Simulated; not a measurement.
**Be in wurtzite BN: two kinds of site compared**

Calculated with an electronic-structure code (density functional theory, PAW, plane waves); no spin–orbit coupling unless a column names it. Supercells of about 96 atoms, the single k point (¼, ¼, ¼) without its symmetry partners; each charge state relaxed with PBEsol, HSE06 on those atoms; monopole and alignment terms included (assumed dielectric constant 7). The valence top and gap of the host come from its small cell on a dense mesh, with the band extrema sought between the mesh points, lined up by the mean potential; the HSE06 gap is 6.52 eV. E₀ is the formation energy against the elements with the Fermi level at the valence top. One formula unit forms from the elements with ΔH = -2.56 eV.

```csv
site,change in B atoms,change in N atoms,charge q,E₀ (eV),moment (μB),nearest atoms at the end (Å)
Be started in the widest void,0,0,+2,1.42,0 (no spin),"N 1.62, N 1.62, N 1.62, B 1.84"
Be started in the widest void,0,0,+1,6.28,1.0,"N 1.56, N 1.56, N 1.56, B 1.84"
Be started in the widest void,0,0,0,11.48,0 (no spin),"N 1.55, N 1.55, N 1.57, B 1.70"
Be started on a B site,-1,0,−1,3.23,0 (no spin),"N 1.65, N 1.65, N 1.65, N 1.66"
```

With Δμ(B) + Δμ(N) = ΔH, both Δμ ≤ 0, a state costs E = E₀ − ΣΔn·Δμ + q·E_F. The potential of Be shifts all rows alike, so it doesn't bear on the site.

**Question.** At the B-rich limit (Δμ(B) = 0.00, Δμ(N) = -2.56 eV) with the Fermi level at 0.15 of the gap (0.98 eV), which site wins among these states?

**Answer.** Be started on a B site, q = −1: 2.25 eV; Be started in the widest void, q = +2: 3.38 eV. The first lies 1.13 eV below the second.

**Question.** At the N-rich limit (Δμ(B) = -2.56, Δμ(N) = 0.00 eV) with the Fermi level at mid-gap (3.26 eV), which site wins among these states?

**Answer.** Be started on a B site, q = −1: -2.59 eV; Be started in the widest void, q = +2: 7.94 eV. The first lies 10.53 eV below the second.

States whose charge sits in a host band, or whose spin is in doubt, are left out. One k point without its symmetry partners, a small cell and PBEsol atoms leave errors of several tenths of an eV. Sites or charges missing from the table could lie lower, so a margin could be narrower or wider. A negative energy means that the potential of Be must lie below its element's, or that the Fermi level can't stay there.

Substitution on the B site wins under both conditions, and the margin grows from 1.13 to 10.53 eV mainly because the Fermi level rises. The two charge states differ by three electrons, so the Fermi level counts threefold, while the scarcity of boron adds a smaller share. The charges follow from valence: Be has one valence electron fewer than the B it replaces and acts as an acceptor, whereas in the void it can give up both valence electrons and acts as a double donor.

The preference is not universal. With the Fermi level at the valence top, B-rich conditions favour the doubly positive interstitial, at 1.42 against 3.23 eV, while N-rich conditions still favour substitution. This suggests that interstitial Be could compensate its own acceptors in B-rich, strongly p-type material, and that N-rich growth should counter this by making B sites easier to vacate. Whether substitutional Be yields free holes remains open, since its ionisation level would also require the neutral acceptor.

Time and hardware: 9 of the runs behind this (HSE06 single point; inputs of 2 to 97 atoms) needed 9.8 s to 12 min of wall time each (median 13 s), on 7 to 8 threads of Arm Neoverse V2, plus one NVIDIA GB200 or GB300 GPU for 7 of the runs. Launch command of the longest: `dft run in.yaml --threads 8 --pin off --max-ram 118750MiB --runs-dir r --events-out ev --progress --plain --backend cuda --devices 0,`. The machines were shared, and the program was a development build.
